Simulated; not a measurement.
## What a trial cell of Zr2Zn2N relaxes into

Level of theory: DFT PBE, scalar-relativistic, plane waves, PAW. Cutoff 420 eV, Gaussian smearing, Γ-centred meshes. Cell and atoms relax first on a coarse mesh, the cell is then made exact in the group found at 0.06 to 0.08 Å, and last on a converged mesh; the steps can't lower the symmetry of their start. No spin polarisation.

The guess for Zr2Zn2N was proposed by analogy with related compounds (P6_3/mmc, No. 194). Its size is a guess.

```
Zr Zn N
1.0
     3.20000    0.00000    0.00000
    -1.60000    2.77128    0.00000
     0.00000    0.00000   17.00000
Zr Zn N
4 4 2
Cartesian
  1.6000 0.9238 15.7590
  0.0000 1.8475 1.2410
  1.6000 0.9238 9.7410
  0.0000 1.8475 7.2590
  0.0000 1.8475 13.9910
  0.0000 1.8475 11.5090
  1.6000 0.9238 5.4910
  1.6000 0.9238 3.0090
  0.0000 0.0000 0.0000
  0.0000 0.0000 8.5000
```

Formation energies are uncorrected and refer to the elements' standard structures at the same level (N₂ as a molecule).

Question: Which structure results?

Answer: The symmetry stays P6_3/mmc (No. 194). The volume per atom grows by 15.6 %, from 15.1 to 17.4 Å³. The shortest distance goes from 2.23 Å (Zr–N) to 2.26 Å (Zr–N). The ratio c/a of the conventional cell changes by a factor of 1.13. Conventional cell: a = 3.229 Å, c = 19.300 Å. Around Zr lie 3 N at 2.26 Å, 3 Zn at 2.94 Å and 9 Zr at 3.15–3.23 Å; around Zn lie 1 Zn at 2.56 Å, 3 Zr at 2.94 Å and 6 Zn at 3.23 Å; N has 6 Zr at 2.26 Å.

```
Zr Zn N
1.0
     3.22885    0.00000    0.00000
    -1.61443    2.79627    0.00000
     0.00000    0.00000   19.30045
Zr Zn N
4 4 2
Direct
  0.66667 0.33333 0.93422
  0.33333 0.66667 0.06578
  0.66667 0.33333 0.56578
  0.33333 0.66667 0.43422
  0.33333 0.66667 0.81644
  0.33333 0.66667 0.68356
  0.66667 0.33333 0.31644
  0.66667 0.33333 0.18356
  0.00000 0.00000 0.00000
  0.00000 0.00000 0.50000
```

Question: Give its energy and gap.

Answer: The formation energy is −0.68 eV/atom and the gap on the 12×12×2 mesh of the 10-atom cell is 0 eV (a metal).

The last run used Gaussian smearing of 0.10 eV. Symmetry constrained the relaxation, so the result can be a saddle point. Another cell of the same search, in P-3m1, lies 115 meV/atom lower, so this cell isn't the stable form at this level.

Wall-clock times, where recorded: PBE single point (10 atoms), 9.4 s; PBE cell relaxation (3 runs, 5 to 10 atoms), 20 to 64 s each. They ran on one thread of Intel Xeon 6975P-C (Granite Rapids). Launch command: `dft run input.yaml --threads 1 --pin off --max-ram 2560MiB --backend cpu --events-out ev --progress --plain --runs-dir out`. Each time covers all that its run computed. The hosts were shared, and the program was a development build.
